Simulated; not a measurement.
**LiSnAs: relaxation**

Input:

```yaml
crystal:
  lattice:
    - [0.0066083, 3.11588555, 3.16826668]
    - [3.14392697, 0.0121833, 3.16269167]
    - [3.14419202, 3.11057659, 0.01191825]
  atoms:
    - { symbol: Sn, position: [0.935418, 0.957896, 0.078744] }
    - { symbol: As, position: [0.784383, 0.764271, 0.736706] }
    - { symbol: Li, position: [0.423871, 0.432699, 0.619242] }
kpoints:
  mp_grid: { grid: [5, 5, 5], shift: [0.5, 0.5, 0.5] }
magnetization:
  noncollinear: true
  spin_orbit: true
scf:
  occupations: { method: cold, width: 0.0617 }
  lower_state_search: "off"
hamiltonian:
  pseudopotentials: { kind: paw_fr }
  xc: pbe
basis:
  ecutwfc: 420
  fft_grid_basis: typed
relax:
  max_steps: 60
  cell: { p_target: 0.0 }
  f_tol: 0.03
output:
  forces: true
  stress: true
  eigenvalues: true
  bader: true
  populations: true
  elf: true
  write_potential: true
  volumetric_format: npy
  dos:
    e_range: [-12, 8]
    de: 0.05
    projected: { site_lists: { As: [As], Li: [Li], Sn: [Sn] } }
    method: { smearing: { sigma: 0.1, scheme: gaussian } }
checkpoint:
  read: saved_state
```

Run with:

```bash
dft run input.yaml --threads 2 --pin off --max-ram 2560MiB --backend cpu --events-out ev --progress --plain --runs-dir out
```

Origin of the cell: a known structure type with other elements, at an estimated volume, so it need not be a known compound.

The saved state is a converged single point of the same cell.

Steps («new basis» is an SCF on plane waves selected anew at the same cell):

| step | ΔF (meV/atom) | max force component (eV/Å) | P (GPa) | volume (Å³) | SCF iterations | step was |
| --- | --- | --- | --- | --- | --- | --- |
| 1 | 0.0 | 2.228 | 16.38 | 61.67 | 5 | accepted |
| 2 | -247.7 | 0.986 | 7.38 | 67.28 | 6 | accepted |
| 3 | -349.5 | 0.501 | 2.77 | 71.62 | 7 | accepted |
| 4 | -387.4 | 0.119 | 0.47 | 73.95 | 7 | accepted |
| 5 | -395.6 | 0.106 | -0.24 | 74.08 | 7 | accepted |
| 6 | -393.1 | 0.188 | 0.17 | 74.18 | 6 | rejected |
| 7 | -397.5 | 0.014 | -0.13 | 73.95 | 11 | accepted |
| 8 | -397.8 | 0.013 | -0.05 | 73.69 | 6 | accepted |
| 9 | -398.0 | 0.012 | 0.02 | 73.31 | 7 | accepted |
| 10 | -398.1 | 0.008 | -0.06 | 73.42 | 6 | accepted |
| 11 | -398.1 | 0.007 | 0.02 | 73.27 | 5 | accepted |
| 12 | -398.1 | 0.002 | -0.01 | 73.29 | 5 | accepted |
| 13 | -402.6 | 0.007 | 0.28 | 73.29 | 8 | new basis |
| 14 | -403.9 | 0.039 | -0.20 | 74.20 | 6 | accepted |
| 15 | -407.1 | 0.074 | -0.03 | 73.99 | 7 | accepted |
| 16 | -415.0 | 0.043 | -0.17 | 73.62 | 6 | accepted |
| 17 | -419.7 | 0.071 | 0.19 | 73.14 | 6 | accepted |
| 18 | -421.9 | 0.108 | 0.35 | 73.66 | 6 | accepted |
| 19 | -424.4 | 0.056 | 0.38 | 74.24 | 7 | accepted |
| 20 | -429.0 | 0.137 | 0.58 | 74.62 | 6 | accepted |
| 21 | -430.9 | 0.055 | -0.03 | 75.41 | 6 | accepted |
| 22 | -431.8 | 0.049 | -0.22 | 75.95 | 6 | accepted |
| 23 | -432.1 | 0.011 | -0.02 | 75.67 | 5 | accepted |
| 24 | -432.1 | 0.013 | 0.03 | 75.48 | 6 | accepted |
| 25 | -432.2 | 0.004 | -0.01 | 75.64 | 5 | accepted |
| 26 | -440.7 | 0.007 | 0.47 | 75.64 | 8 | new basis |
| 27 | -447.7 | 0.017 | 0.43 | 76.70 | 7 | accepted |
| 28 | -456.6 | 0.052 | 0.51 | 77.41 | 6 | accepted |
| 29 | -463.1 | 0.026 | 0.35 | 78.28 | 7 | accepted |
| 30 | -465.8 | 0.171 | 0.41 | 79.62 | 9 | accepted |
| 31 | -467.9 | 0.102 | -0.35 | 80.32 | 9 | accepted |
| 32 | -468.5 | 0.002 | -0.03 | 80.00 | 7 | accepted |
| 33 | -470.1 | 0.002 | 0.06 | 80.00 | 12 | new basis |
| 34 | -470.3 | 0.002 | 0.01 | 80.19 | 7 | accepted |
| 35 | -470.4 | 0.003 | 0.00 | 80.33 | 8 | accepted |
| 36 | -470.4 | 0.003 | 0.00 | 80.33 | 9 | new basis |

Step 1, with forces in eV/Å:

```xyz
3
Lattice="0.007 3.116 3.168 3.144 0.012 3.163 3.144 3.111 0.012" Properties=species:S:1:pos:R:3:forces:R:3 pbc="T T T" step=1
Sn    3.265    3.171    5.994   -0.854   -0.920    1.692
As    4.724    4.745    4.911    1.027    0.692   -2.228
Li    3.310    3.252    2.719   -0.173    0.228    0.537
```

Step 2, with forces in eV/Å:

```xyz
3
Lattice="0.071 3.224 3.254 3.265 0.069 3.256 3.294 3.256 0.039" Properties=species:S:1:pos:R:3:forces:R:3 pbc="T T T" step=2
Sn    3.429    3.319    6.226   -0.331   -0.163    0.548
As    5.005    4.992    4.979    0.429    0.082   -0.986
Li    3.479    3.420    2.843   -0.098    0.081    0.438
```

Step 3, with forces in eV/Å:

```xyz
3
Lattice="0.143 3.322 3.403 3.347 0.150 3.397 3.379 3.349 0.116" Properties=species:S:1:pos:R:3:forces:R:3 pbc="T T T" step=3
Sn    3.535    3.520    6.497   -0.060   -0.089    0.288
As    5.235    5.204    5.153    0.143    0.060   -0.501
Li    3.596    3.526    3.131   -0.083    0.029    0.212
```

Step 4, with forces in eV/Å:

```xyz
3
Lattice="0.257 3.391 3.537 3.411 0.254 3.541 3.442 3.427 0.220" Properties=species:S:1:pos:R:3:forces:R:3 pbc="T T T" step=4
Sn    3.705    3.690    6.750    0.056   -0.035    0.112
As    5.470    5.427    5.331   -0.050    0.001   -0.119
Li    3.664    3.617    3.448   -0.006    0.034    0.008
```

Step 5, with forces in eV/Å:

```xyz
3
Lattice="0.419 3.465 3.608 3.478 0.409 3.621 3.537 3.537 0.345" Properties=species:S:1:pos:R:3:forces:R:3 pbc="T T T" step=5
Sn    3.931    3.887    6.891    0.072    0.094    0.100
As    5.715    5.691    5.534   -0.068   -0.089   -0.106
Li    3.821    3.806    3.606   -0.004   -0.005    0.006
```

Step 7, with forces in eV/Å:

```xyz
3
Lattice="0.448 3.483 3.614 3.488 0.447 3.619 3.564 3.565 0.364" Properties=species:S:1:pos:R:3:forces:R:3 pbc="T T T" step=7
Sn    3.977    3.956    6.904   -0.001    0.005    0.001
As    5.750    5.736    5.533   -0.006   -0.011   -0.014
Li    3.862    3.851    3.630    0.007    0.006    0.013
```

Step 13, with forces in eV/Å:

```xyz
3
Lattice="0.477 3.467 3.586 3.473 0.479 3.587 3.604 3.601 0.341" Properties=species:S:1:pos:R:3:forces:R:3 pbc="T T T" step=13
Sn    3.994    3.979    6.821    0.004    0.004    0.007
As    5.784    5.768    5.464   -0.005   -0.005   -0.006
Li    3.899    3.885    3.622    0.000    0.000   -0.001
```

Step 14, with forces in eV/Å:

```xyz
3
Lattice="0.544 3.528 3.612 3.525 0.550 3.610 3.670 3.674 0.396" Properties=species:S:1:pos:R:3:forces:R:3 pbc="T T T" step=14
Sn    4.109    4.108    6.866    0.036    0.039    0.000
As    5.918    5.917    5.532   -0.025   -0.027    0.018
Li    4.000    3.995    3.692   -0.011   -0.012   -0.018
```

Step 15, with forces in eV/Å:

```xyz
3
Lattice="0.628 3.564 3.605 3.555 0.637 3.601 3.753 3.761 0.429" Properties=species:S:1:pos:R:3:forces:R:3 pbc="T T T" step=15
Sn    4.236    4.246    6.838   -0.042   -0.036   -0.074
As    6.058    6.067    5.545    0.041    0.035    0.068
Li    4.096    4.096    3.720    0.001    0.001    0.006
```

Step 16, with forces in eV/Å:

```xyz
3
Lattice="0.756 3.645 3.551 3.633 0.766 3.547 3.900 3.911 0.487" Properties=species:S:1:pos:R:3:forces:R:3 pbc="T T T" step=16
Sn    4.444    4.458    6.702    0.043    0.042   -0.019
As    6.331    6.344    5.522   -0.023   -0.020    0.027
Li    4.269    4.274    3.731   -0.020   -0.022   -0.008
```

Step 17, with forces in eV/Å:

```xyz
3
Lattice="0.865 3.739 3.461 3.728 0.875 3.459 4.045 4.058 0.542" Properties=species:S:1:pos:R:3:forces:R:3 pbc="T T T" step=17
Sn    4.679    4.691    6.513    0.071    0.071   -0.011
As    6.606    6.621    5.444   -0.039   -0.040    0.062
Li    4.406    4.410    3.693   -0.032   -0.032   -0.052
```

Step 18, with forces in eV/Å:

```xyz
3
Lattice="0.901 3.790 3.459 3.775 0.911 3.457 4.089 4.106 0.582" Properties=species:S:1:pos:R:3:forces:R:3 pbc="T T T" step=18
Sn    4.800    4.818    6.523   -0.017   -0.016   -0.108
As    6.714    6.736    5.490    0.025    0.024    0.071
Li    4.417    4.424    3.686   -0.008   -0.008    0.038
```

Step 19, with forces in eV/Å:

```xyz
3
Lattice="0.970 3.859 3.463 3.841 0.981 3.461 4.166 4.186 0.639" Properties=species:S:1:pos:R:3:forces:R:3 pbc="T T T" step=19
Sn    4.978    5.002    6.517   -0.055   -0.056   -0.051
As    6.898    6.926    5.555    0.053    0.053    0.014
Li    4.454    4.465    3.726    0.002    0.002    0.037
```

Step 20, with forces in eV/Å:

```xyz
3
Lattice="1.085 3.972 3.446 3.949 1.097 3.445 4.296 4.321 0.731" Properties=species:S:1:pos:R:3:forces:R:3 pbc="T T T" step=20
Sn    5.248    5.277    6.484   -0.039   -0.031   -0.137
As    7.192    7.227    5.619    0.005   -0.005    0.062
Li    4.559    4.574    3.758    0.034    0.036    0.075
```

Step 21, with forces in eV/Å:

```xyz
3
Lattice="1.199 4.083 3.457 4.055 1.214 3.453 4.426 4.454 0.822" Properties=species:S:1:pos:R:3:forces:R:3 pbc="T T T" step=21
Sn    5.492    5.529    6.482    0.051    0.055   -0.028
As    7.448    7.489    5.708   -0.049   -0.046   -0.024
Li    4.718    4.739    3.841   -0.002   -0.008    0.052
```

Step 22, with forces in eV/Å:

```xyz
3
Lattice="1.170 4.067 3.484 4.041 1.186 3.481 4.391 4.416 0.815" Properties=species:S:1:pos:R:3:forces:R:3 pbc="T T T" step=22
Sn    5.445    5.483    6.526    0.009    0.009    0.049
As    7.378    7.418    5.723   -0.007   -0.009   -0.010
Li    4.693    4.708    3.890   -0.002    0.000   -0.039
```

Step 26, with forces in eV/Å:

```xyz
3
Lattice="1.183 4.062 3.505 4.052 1.194 3.505 4.384 4.397 0.841" Properties=species:S:1:pos:R:3:forces:R:3 pbc="T T T" step=26
Sn    5.460    5.473    6.581    0.004    0.004    0.005
As    7.385    7.401    5.777   -0.003   -0.003   -0.007
Li    4.711    4.716    3.913   -0.001   -0.001    0.003
```

Step 27, with forces in eV/Å:

```xyz
3
Lattice="1.290 4.165 3.524 4.157 1.302 3.524 4.509 4.521 0.926" Properties=species:S:1:pos:R:3:forces:R:3 pbc="T T T" step=27
Sn    5.709    5.719    6.608    0.000   -0.001   -0.012
As    7.633    7.646    5.871    0.004    0.004   -0.005
Li    4.851    4.854    3.997   -0.004   -0.004    0.017
```

Step 28, with forces in eV/Å:

```xyz
3
Lattice="1.405 4.273 3.535 4.272 1.414 3.539 4.639 4.648 1.022" Properties=species:S:1:pos:R:3:forces:R:3 pbc="T T T" step=28
Sn    5.978    5.977    6.622   -0.008   -0.010   -0.052
As    7.899    7.904    5.965   -0.006   -0.006    0.019
Li    4.994    4.994    4.083    0.014    0.016    0.033
```

Step 29, with forces in eV/Å:

```xyz
3
Lattice="1.520 4.375 3.559 4.385 1.528 3.566 4.770 4.771 1.115" Properties=species:S:1:pos:R:3:forces:R:3 pbc="T T T" step=29
Sn    6.236    6.221    6.655    0.020    0.013    0.001
As    8.157    8.147    6.072   -0.017   -0.013   -0.026
Li    5.156    5.148    4.186   -0.003    0.000    0.025
```

Step 30, with forces in eV/Å:

```xyz
3
Lattice="1.628 4.485 3.578 4.498 1.636 3.586 4.909 4.908 1.195" Properties=species:S:1:pos:R:3:forces:R:3 pbc="T T T" step=30
Sn    6.502    6.480    6.683   -0.103   -0.106   -0.171
As    8.403    8.388    6.134    0.116    0.118    0.161
Li    5.321    5.312    4.294   -0.013   -0.012    0.010
```

Step 31, with forces in eV/Å:

```xyz
3
Lattice="1.724 4.599 3.570 4.583 1.740 3.571 5.036 5.057 1.256" Properties=species:S:1:pos:R:3:forces:R:3 pbc="T T T" step=31
Sn    6.716    6.738    6.622    0.069    0.081    0.102
As    8.652    8.681    6.187   -0.063   -0.075   -0.077
Li    5.431    5.446    4.340   -0.006   -0.006   -0.026
```

Step 36, with forces in eV/Å:

```xyz
3
Lattice="1.759 4.639 3.553 4.631 1.775 3.555 5.090 5.105 1.283" Properties=species:S:1:pos:R:3:forces:R:3 pbc="T T T" step=36
Sn    6.819    6.833    6.590   -0.002    0.000   -0.003
As    8.744    8.763    6.183    0.002    0.001    0.003
Li    5.489    5.497    4.343    0.000   -0.001    0.000
```

```yaml
Free_energy_lowered_by: 470.4 meV/atom
Volume_change: 30.27 %
Final_pressure: 0.00 GPa
Relaxation_steps_listed: 36
```

Caveats: no dispersion correction, so spacings can come out too large where layers or molecules are weakly bound; the k mesh is coarse if the cell is a metal.

The run took 19 min on 2 threads of Arm Neoverse V1, with other jobs on the host, peak memory 0.9 GiB, from a saved density.
